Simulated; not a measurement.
The calculation used an electronic-structure code, DFT PBE, scalar-relativistic, plane waves, PAW, and for the lanthanide a 4f-in-core norm-conserving potential. Settings: cutoff 690 eV, Γ-centred meshes spaced at most about 0.3 Å⁻¹ (2π included), Gaussian smearing. No spin polarisation.

Temperature and zero-point effects are left out.

Problem. Order these relaxed structures of RbHoBr₄ by energy, lowest first, with the energy over the lowest of them.
A.

```
CELL_PARAMETERS angstrom
5.52709 0.00000 0.00000
0.00000 5.52709 0.00000
0.00000 0.00000 9.08015
ATOMIC_POSITIONS crystal
Rb 0.00000 0.00000 0.00000
Ho 0.50000 0.50000 0.50000
Br 0.50000 0.50000 0.80396
Br 0.50000 0.50000 0.19604
Br 0.50000 0.00000 0.50000
Br 0.00000 0.50000 0.50000
```

B.

```
CELL_PARAMETERS angstrom
5.37074 0.00000 0.00000
-2.68537 4.65120 0.00000
0.00000 0.00000 11.69667
ATOMIC_POSITIONS crystal
Rb 0.00000 0.00000 0.00000
Ho 0.00000 0.00000 0.50000
Br 0.00000 0.00000 0.73593
Br 0.00000 0.00000 0.26407
Br 0.33333 0.66667 0.50000
Br 0.66667 0.33333 0.50000
```

C.

```
CELL_PARAMETERS angstrom
5.01189 0.00000 0.00000
0.00000 5.01189 0.00000
0.00000 0.00000 8.21787
ATOMIC_POSITIONS crystal
Rb 0.50000 0.50000 0.50000
Ho 0.00000 0.00000 0.00000
Br 0.50000 0.00000 0.79536
Br 0.00000 0.50000 0.20464
Br 0.50000 0.00000 0.20464
Br 0.00000 0.50000 0.79536
```

Solution. A (0 meV/atom), C (43 meV/atom), B (232 meV/atom). Forms: A P4/mmm; C P4/mmm; B P6/mmm. Counting Br atoms around Ho and Rb (those within 1.25 times the shortest such distance or 1.15 times the sum of covalent radii, 1.27 where that leaves under three; a plus sign parts nearer from farther groups; the shortest distance is added where it exceeds 1.18 times the sum of covalent radii): A has Rb 8+8 from 4.3 Å, Ho 6; C has Rb 8, Ho 8; B has Rb 2, Ho 2+6. All come from invented guesses.

Cells relaxed within their symmetry can be saddle points. Some structure types and database cells were kept out of the candidates from the start, so a known form may be missing.

The lanthanide is trivalent by construction, without f bands, f moments or other valences.
